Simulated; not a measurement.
## What strain does to KLaSe2 (ordering on rocksalt)

KLaSe2, ordered on the rocksalt lattice (R-3m) with 4 atoms a cell, relaxed with r2SCAN. The symmetry is R-3m (No. 166, trigonal); a = 4.439 Å, c = 22.816 Å in the conventional setting, 32.44 Å³ an atom. K has 6 Se at 3.36 Å; La has 6 Se at 3.03 Å; Se has 3 La at 3.03 Å and 3 K at 3.36 Å.

The axes x, y and z are those of this cell:
```xyz
4
Lattice="2.2195 1.2814 7.6053 -2.2195 1.2814 7.6053 0.0000 -2.5628 7.6053" Properties=species:S:1:pos:R:3 pbc="T T T"
K     2.2195    1.2814    7.6053
La    0.0000    0.0000   11.4079
Se    0.0000    0.0000    5.4275
Se    0.0000    0.0000   17.3884
```

Unstrained: With PBE the valence top lies at Γ and the conduction bottom at F, 2.294 eV higher; the smallest vertical gap, at F, is 2.624 eV. The r2SCAN gap is indirect, 2.658 eV (Γ to F), below the direct gap of 3.001 eV at F. HSE06 gives an indirect gap of 3.029 eV, from Γ to F; the least direct gap is 3.449 eV at F. Meshes: PBE 6×6×6, r2SCAN 6×6×6, HSE06 4×4×4. Strains are changes of length per length. After each strain the atoms were relaxed again with r2SCAN in this cell and within any symmetry left, so distortions that break it or need a larger cell weren't tested; points keep the names that they have in the unstrained zone. No spin polarisation. The prototype was imposed, so other structures may be more stable.

Changes of the least gap in eV (an overlap counts as a negative gap):

| strain | volume change (%) | space group | PBE | r2SCAN | HSE06 | energy rise, r2SCAN (meV/atom) |
| --- | --- | --- | --- | --- | --- | --- |
| uniaxial -5.46 % along x | -5.5 | C2/m | -0.324 | -0.330 | -0.347 | 24.0 |
| biaxial -5.48 % in x and y, z held | -10.7 | R-3m | -0.401 | -0.406 | -0.429 | 63.6 |

Uniaxial -5.46 % along x, other directions held. HSE06: the gap goes from 3.029 to 2.682 eV (-0.347 eV); with r2SCAN the top three valence levels at Γ, grouped 2+1 from the top over 180 meV, become 1+1+1 over 396 meV. Stress change with r2SCAN, compression positive: xx +4.52, yy +1.30, zz +1.39, yz +0.58 GPa.

Biaxial -5.48 % in x and y, z held. HSE06: the gap goes from 3.029 to 2.600 eV (-0.429 eV); with r2SCAN the top three valence levels at Γ, grouped 2+1 from the top over 180 meV, become 2+1 over 423 meV. Stress change with r2SCAN, compression positive: xx +6.38, yy +6.38, zz +3.16 GPa.

The runs are scalar-relativistic, without spin-orbit coupling.

The splittings at Γ are without spin-orbit coupling, which is tenths of an eV in such compounds, regroups them and changes the shifts of the gap.

Timing: 12 timed runs behind this (inputs of 4 atoms) took 1.3 s to 6.1 min of wall time each (median 35 s), on 2 to 4 threads of Arm Neoverse N1 or Intel Xeon 6975P-C (Granite Rapids). Among them: PBE single point (2 runs), 1.3 to 3 s each on 4 threads; r2SCAN single point (3 runs), 3.2 to 19 s each on 2 to 4 threads; PBE band structure, 13 s on 2 threads; PBE relaxation, 55 s on 2 threads; r2SCAN relaxation, 66 s on 2 threads; HSE06 single point (3 runs), 50 s to 6.1 min each on 2 to 4 threads. Launch command of the longest: `dft run input.yaml --threads 2 --pin off --max-ram 2211MiB --backend cpu --events-out ev --progress --plain --runs-dir out`. This isn't a like-for-like benchmark. The hosts were shared, and the program was a development build.
